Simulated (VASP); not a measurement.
# ScAlN2 in VASP: one cell, several levels of theory, part 3 of 3

The system is ScAlN2, ordered on the wurtzite lattice (P3m1) with 4 atoms a cell, a generated structure that needn't be the ground state.

VASP 6.6.1, plane waves, PAW.

## (4) PBEsol at this geometry

INCAR reads:

```
ENCUT = 520.000000
SIGMA = 0.010000
EDIFF = 1.00e-07
GGA = PS
PREC = Accurate
IBRION = -1
ISIF = 2
ISMEAR = 0
NBANDS = 20
NELM = 120
NSW = 0
LASPH = .TRUE.
LCHARG = .TRUE.
LELF = .TRUE.
LWAVE = .FALSE.
LREAL = .FALSE.
```

KPOINTS reads:

```
KPOINTS created by Atomic Simulation Environment
0
Gamma
12 12 6
0 0 0
```

KPOINTS_OPT reads:

```
special points
6
Reciprocal
0.0000000000 0.0000000000 0.0000000000 1
0.5000000000 0.0000000000 0.0000000000 1
0.3333333333 0.3333333333 0.0000000000 1
0.0000000000 0.0000000000 0.5000000000 1
0.5000000000 0.0000000000 0.5000000000 1
0.3333333333 0.3333333333 0.5000000000 1
```

POSCAR reads:

```
Al Sc N
 1.0000000000000000
     3.3222976033129403    0.0000000000287195    0.0000000000000000
    -1.6611488016813416    2.8771941233868019    0.0000000000000000
     0.0000000000000000    0.0000000000000000    5.1666431348404078
 Al  Sc  N
   1   1   2
Cartesian
 -0.0000000000165811  1.9181294156007747 -0.0051965539837872
  1.6611488016481792  0.9590647078147471  2.5094370649767992
 -0.0000000000165811  1.9181294156007747  1.8706353805453531
  1.6611488016481792  0.9590647078147471  4.6667495944323489
```

Potentials: the recommended PBE PAW datasets, 24 valence electrons in the neutral cell.

The run is started by

```console
$ mpirun -np 1 vasp_std
```

Standard output, without the iteration lines:

```text
POSCAR found type information on POSCAR AlScN
 POSCAR found :  3 types and       4 ions
 -----------------------------------------------------------------------------
|                                                                             |
|                                                                             |
|     You enforced a specific xc type in the INCAR file but a different       |
|     I HOPE YOU KNOW WHAT YOU ARE DOING!                                     |
|                                                                             |
 -----------------------------------------------------------------------------

 LDA part: xc-table for (Slater+PW92), standard interpolation
 POSCAR, INCAR and KPOINTS ok, starting setup
 FFT: planning ... GRIDC
 FFT: planning ... GRID_SOFT
 FFT: planning ... GRID
 WAVECAR not read
 entering main loop
 Start KPOINTS_OPT (optional k-point list driver)
k-point batch [1-6\6]
```

OSZICAR:

```text
N       E                     dE             d eps       ncg     rms          rms(c)
DAV:   1     0.247340975880E+03    0.24734E+03   -0.12043E+04  4000   0.122E+03
DAV:   2    -0.127010338885E+02   -0.26004E+03   -0.25173E+03  4156   0.380E+02
DAV:   3    -0.403239323287E+02   -0.27623E+02   -0.26806E+02  5920   0.119E+02
DAV:   4    -0.411376470935E+02   -0.81371E+00   -0.81172E+00  6064   0.225E+01
DAV:   5    -0.411473732322E+02   -0.97261E-02   -0.97235E-02  4996   0.216E+00    0.190E+01
DAV:   6    -0.340865390773E+02    0.70608E+01   -0.32124E+01  6516   0.475E+01    0.760E+00
DAV:   7    -0.340258577805E+02    0.60681E-01   -0.16488E+00  5908   0.118E+01    0.537E+00
DAV:   8    -0.339669507457E+02    0.58907E-01   -0.24023E-01  6384   0.538E+00    0.767E-01
DAV:   9    -0.339619845408E+02    0.49662E-02   -0.12123E-02  6352   0.135E+00    0.468E-01
DAV:  10    -0.339613551058E+02    0.62943E-03   -0.11798E-02  6400   0.108E+00    0.174E-01
DAV:  11    -0.339611208109E+02    0.23429E-03   -0.13812E-03  5904   0.285E-01    0.464E-02
DAV:  12    -0.339611225716E+02   -0.17607E-05   -0.89082E-05  6432   0.100E-01    0.105E-02
DAV:  13    -0.339611229283E+02   -0.35677E-06   -0.58974E-06  6252   0.227E-02    0.577E-03
DAV:  14    -0.339611229238E+02    0.45379E-08   -0.61765E-07  4932   0.670E-03
   1 F= -.33961123E+02 E0= -.33961123E+02  d E =-.703192E-15
       N       E                     dE             ncg
DAV:   1     0.392149849415E+04   -0.37187E+04      240
DAV:   2     0.247011834893E+04   -0.14514E+04      240
DAV:   3     0.232803464572E+04   -0.14208E+03      336
DAV:   4     0.232193543865E+04   -0.60992E+01      340
DAV:   5     0.232182553356E+04   -0.10991E+00      316
DAV:   6     0.232182094276E+04   -0.45908E-02      356
DAV:   7     0.232182064254E+04   -0.30022E-03      340
DAV:   8     0.232182064075E+04   -0.17893E-05      308
DAV:   9     0.232182064070E+04   -0.48568E-07      228
```

Parts of OUTCAR:

```text
k-points           NKPTS =    100   k-points in BZ     NKDIM =    100   number of bands    NBANDS=     20

   NELECT =      24.0000    total number of electrons

   dimension x,y,z NGX =    28 NGY =   28 NGZ =   40
   dimension x,y,z NGXF=    56 NGYF=   56 NGZF=   80

  energy-cutoff  :      520.00
  volume of cell :       49.39
      direct lattice vectors                 reciprocal lattice vectors
     3.322297603  0.000000000  0.000000000     0.300996515  0.173780419  0.000000000
    -1.661148802  2.877194123  0.000000000    -0.000000000  0.347560838  0.000000000
     0.000000000  0.000000000  5.166643135     0.000000000  0.000000000  0.193549269

 k-points in reciprocal lattice and weights: KPOINTS created by Atomic Simulation Env
   0.00000000  0.00000000  0.00000000       0.001
   0.08333333 -0.00000000  0.00000000       0.007
   0.16666667 -0.00000000  0.00000000       0.007
   0.25000000 -0.00000000  0.00000000       0.007
   0.33333333 -0.00000000  0.00000000       0.007
   0.41666667 -0.00000000  0.00000000       0.007
   0.50000000 -0.00000000  0.00000000       0.003
   0.08333333  0.08333333  0.00000000       0.007
[... 92 more k-points ...]

 E-fermi :   4.1272

 k-point     1 :       0.0000    0.0000    0.0000
  band No.  band energies     occupation
      1     -42.4777      2.00000
      2     -21.3605      2.00000
      3     -21.1508      2.00000
      4     -21.1508      2.00000
      5      -9.5882      2.00000
      6      -7.7062      2.00000
      7       0.1579      2.00000
      8       2.5727      2.00000
      9       2.5727      2.00000
     10       3.4609      2.00000
     11       3.4609      2.00000
     12       3.7475      2.00000
     13       7.2815      0.00000
     14       9.0777      0.00000
     15       9.0777      0.00000
     16      10.7525      0.00000
     17      11.9348      0.00000
     18      12.5304      0.00000
     19      12.5304      0.00000
     20      14.0587      0.00000

 k-point     2 :       0.0833   -0.0000    0.0000
  band No.  band energies     occupation
      1     -42.4746      2.00000
      2     -21.3573      2.00000
      3     -21.1814      2.00000
      4     -21.1572      2.00000
      5      -9.5156      2.00000
      6      -7.6746      2.00000
      7       0.2349      2.00000
      8       2.4647      2.00000
      9       2.6193      2.00000
     10       3.0631      2.00000
     11       3.4145      2.00000
     12       3.7651      2.00000
     13       7.7022      0.00000
     14       8.9291      0.00000
     15       9.0447      0.00000
     16      10.6301      0.00000
     17      12.1401      0.00000
     18      12.4298      0.00000
     19      12.5400      0.00000
     20      13.8047      0.00000

 k-point     3 :       0.1667   -0.0000    0.0000
  band No.  band energies     occupation
      1     -42.4663      2.00000
      2     -21.3525      2.00000
      3     -21.2597      2.00000
      4     -21.1744      2.00000
      5      -9.3089      2.00000
      6      -7.5940      2.00000
      7       0.4479      2.00000
      8       2.0334      2.00000
      9       2.4152      2.00000
     10       2.7263      2.00000
     11       3.3133      2.00000
     12       3.7856      2.00000
     13       8.4689      0.00000
     14       8.6702      0.00000
     15       8.9907      0.00000
     16      10.3130      0.00000
     17      11.9855      0.00000
     18      12.5128      0.00000
     19      12.7343      0.00000
     20      13.5366      0.00000

 k-point     4 :       0.2500   -0.0000    0.0000
  band No.  band energies     occupation
      1     -42.4549      2.00000
      2     -21.4004      2.00000
      3     -21.3097      2.00000
      4     -21.1980      2.00000
      5      -9.0011      2.00000
      6      -7.5016      2.00000
      7       0.6915      2.00000
      8       1.2051      2.00000
      9       2.1805      2.00000
     10       2.7763      2.00000
     11       3.2802      2.00000
     12       3.7824      2.00000
     13       8.1059      0.00000
     14       9.0095      0.00000
     15       9.3468      0.00000
     16      10.0079      0.00000
     17      11.5816      0.00000
     18      12.3417      0.00000
     19      12.5391      0.00000
     20      14.3348      0.00000

 k-point     5 :       0.3333   -0.0000    0.0000
  band No.  band energies     occupation
      1     -42.4434      2.00000
      2     -21.5032      2.00000
      3     -21.3018      2.00000
      4     -21.2214      2.00000
      5      -8.6481      2.00000
      6      -7.4414      2.00000
      7       0.2350      2.00000
      8       1.1375      2.00000
      9       2.1189      2.00000
     10       2.6975      2.00000
     11       3.3808      2.00000
     12       3.7658      2.00000
     13       7.7781      0.00000
     14       9.1716      0.00000
     15       9.4510      0.00000
     16       9.8623      0.00000
     17      11.1123      0.00000
     18      11.9808      0.00000
     19      12.5713      0.00000
     20      14.5896      0.00000

 k-point     6 :       0.4167   -0.0000    0.0000
  band No.  band energies     occupation
      1     -42.4351      2.00000
      2     -21.5811      2.00000
      3     -21.2916      2.00000
      4     -21.2385      2.00000
      5      -8.3376      2.00000
      6      -7.4376      2.00000
      7      -0.3160      2.00000
      8       1.3204      2.00000
      9       2.1389      2.00000
     10       2.6039      2.00000
     11       3.4897      2.00000
     12       3.7803      2.00000
     13       7.6620      0.00000
     14       9.1414      0.00000
     15       9.4532      0.00000
     16       9.7062      0.00000
     17      10.7604      0.00000
     18      11.5269      0.00000
     19      12.7292      0.00000
     20      14.5968      0.00000

 k-point     7 :       0.5000   -0.0000    0.0000
  band No.  band energies     occupation
      1     -42.4320      2.00000
      2     -21.6096      2.00000
      3     -21.2877      2.00000
      4     -21.2447      2.00000
      5      -8.2023      2.00000
      6      -7.4545      2.00000
      7      -0.5182      2.00000
      8       1.3910      2.00000
      9       2.1470      2.00000
     10       2.5671      2.00000
     11       3.5315      2.00000
     12       3.8041      2.00000
     13       7.6796      0.00000
     14       8.9117      0.00000
     15       9.6307      0.00000
     16       9.6402      0.00000
     17      10.6449      0.00000
     18      11.2816      0.00000
     19      12.7602      0.00000
     20      14.6681      0.00000

 k-point     8 :       0.0833    0.0833    0.0000
  band No.  band energies     occupation
      1     -42.4689      2.00000
      2     -21.3528      2.00000
      3     -21.2348      2.00000
      4     -21.1705      2.00000
      5      -9.3759      2.00000
      6      -7.6184      2.00000
      7       0.3812      2.00000
      8       2.2845      2.00000
      9       2.4126      2.00000
     10       2.7785      2.00000
     11       3.3100      2.00000
     12       3.7826      2.00000
     13       8.3267      0.00000
     14       8.7366      0.00000
     15       8.9488      0.00000
     16      10.4184      0.00000
     17      12.0278      0.00000
     18      12.5476      0.00000
     19      12.7168      0.00000
     20      13.4901      0.00000

 k-point     9 :       0.1667    0.0833    0.0000
  band No.  band energies     occupation
      1     -42.4591      2.00000
      2     -21.3678      2.00000
      3     -21.3017      2.00000
      4     -21.1947      2.00000
      5      -9.1181      2.00000
      6      -7.5322      2.00000
      7       0.6323      2.00000
      8       1.5567      2.00000
      9       2.1513      2.00000
     10       2.8252      2.00000
     11       3.1872      2.00000
     12       3.7910      2.00000
     13       8.3642      0.00000
     14       8.8147      0.00000
     15       9.2431      0.00000
     16      10.1423      0.00000
     17      11.6264      0.00000
     18      12.4888      0.00000
     19      12.6920      0.00000
     20      13.9524      0.00000

 k-point    10 :       0.2500    0.0833    0.0000
  band No.  band energies     occupation
      1     -42.4476      2.00000
      2     -21.4556      2.00000
      3     -21.3057      2.00000
      4     -21.2227      2.00000
      5      -8.7854      2.00000
      6      -7.4571      2.00000
      7       0.5844      2.00000
      8       1.0840      2.00000
      9       2.0536      2.00000
     10       2.7041      2.00000
     11       3.2434      2.00000
     12       3.7816      2.00000
     13       7.9963      0.00000
     14       8.8822      0.00000
     15       9.6828      0.00000
     16       9.9670      0.00000
     17      11.2020      0.00000
     18      12.2531      0.00000
     19      12.5337      0.00000
     20      14.6306      0.00000

[... the tables of k-points 11 to 100 left out ...]

  Total       -0.2485583     -0.2485583     -0.2990332      0.0000000      0.0000000      0.0000000
  in kB       -8.0634822     -8.0634822     -9.7009394      0.0000000      0.0000000      0.0000000
  external PRESSURE =      -8.6093013 kB  Pullay stress =       0.0000000 kB

 POSITION                                       TOTAL-FORCE (eV/Angst)
 -----------------------------------------------------------------------------------
     -0.00000      1.91813      5.16145         0.000000     -0.000000     -0.141565
      1.66115      0.95906      2.50944        -0.000000     -0.000000      0.037981
     -0.00000      1.91813      1.87064         0.000000     -0.000000      0.152086
      1.66115      0.95906      4.66675        -0.000000      0.000000     -0.048502
 -----------------------------------------------------------------------------------
    total drift:                                0.000000      0.000000     -0.000305

  FREE ENERGIE OF THE ION-ELECTRON SYSTEM (eV)
  ---------------------------------------------------
  free  energy   TOTEN  =       -33.9611229238 eV

  energy  without entropy=      -33.9611229238  energy(sigma->0) =      -33.96112292
```

Hardware: 1 MPI rank of Intel Xeon Platinum 8488C, shared host.

The levels at the points of KPOINTS_OPT are read from vasprun.xml.

Levels at the named points, in eV from the top of band v (v: the last filled band by count, c: the next):

| point | v−1 | v | c | c+1 |
| --- | --- | --- | --- | --- |
| Γ | -0.62 | -0.33 | 3.20 | 5.00 |
| M | -0.55 | -0.27 | 3.60 | 4.83 |
| K | -1.36 | -0.07 | 3.17 | 5.13 |
| A | -0.61 | -0.61 | 4.81 | 5.34 |
| L | -0.28 | -0.23 | 3.71 | 4.72 |
| H | -0.83 | 0.00 | 3.14 | 4.53 |

PBEsol gives a direct gap of 3.14 eV at H. Pressure: -0.86 GPa, and the largest force is 0.152 eV/Å, on atom 3 (N).

## (5) Results

This closing draws on all 3 parts.

| level | gap (eV) | pressure (GPa) | largest force (eV/Å) | unnamed code: gap (eV) | unnamed code: pressure (GPa) | unnamed code: force (eV/Å) |
| --- | --- | --- | --- | --- | --- | --- |
| PBE | 3.20 | 3.14 | 0.127 | 3.21 | 2.72 | 0.126 |
| LDA | 3.08 | -4.78 | 0.133 | 3.10 | -5.58 | 0.174 |
| PBEsol | 3.14 | -0.86 | 0.152 | 3.15 | -1.27 | 0.205 |

**Reading.** The gap spans 3.08 eV (LDA) to 3.20 eV (PBE). The pressure is highest with PBE (3.1 GPa) and lowest with LDA (-4.8 GPa), which orders the cells that they would relax to. Forces up to 0.15 eV/Å (PBEsol) show atoms off their equilibrium places at that level; the least is 0.127 eV/Å (PBE). The two programs agree on the gap within 0.02 eV, far less than the spread between functionals. Each program uses its own PAW datasets and cutoff. LDA means the Perdew–Zunger form in VASP and the Perdew–Wang form in the unnamed code.

Wall-clock times with 4 atoms in the input: LDA single point, 1.9 min; PBE single point, 2 min; PBEsol single point, 2.1 min. They ran on one MPI rank of Intel Xeon Platinum 8488C. This isn't a like-for-like benchmark. The machines were shared with other jobs.
